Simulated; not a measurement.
Method: r²SCAN, scalar-relativistic; no spin polarisation; PAW, 500 eV, Γ-centred 6×6×6 mesh, 0.05 eV Gaussian smearing. The datasets are the program's generated set soft_2.

A compound XI has these computed properties.

* Space group: Pm-3m (No. 221)
* Conventional cell: a = 4.245 Å, b = 4.245 Å, c = 4.245 Å, α = 90.00°, β = 90.00°, γ = 90.00°
* Volume: 38.25 Å³/atom
* Band gap: 2.07 eV
* Smallest direct gap: 2.48 eV
* Bader charges: X 0.62; I -0.62 e
* Formation energy from the elements (0 K, uncorrected): -0.74 eV/atom
* Bulk modulus (Birch–Murnaghan): 20 GPa
* Pressure derivative B0′: 5.1
* Shear modulus (Hill): 8.6 GPa
* Young's modulus: 22 GPa
* Poisson's ratio: 0.31
* Elastically stable: yes

Sites: X on 1a, I on 1b.

**Question.** Which element is X?
A. Tl
B. Pb
C. Au
D. Bi

**Answer.** A. X is Tl, so the compound is TlI.

The start was a prototype's sites filled with these elements; the Crystallography Open Database holds the compound in this structure.

Semilocal functionals underestimate band gaps, commonly by a third or more. No spin–orbit coupling, a notable omission for heavy elements.

Wall-clock times with 2 atoms in the input, where recorded: r2SCAN single point (6 runs), 2.9 to 14 s each; r2SCAN elastic-constant run, 26 s. They ran on 2 threads of Arm Neoverse V1. Each time covers all that its run computed. The hosts were shared, so the times are rough. The program was a development build.
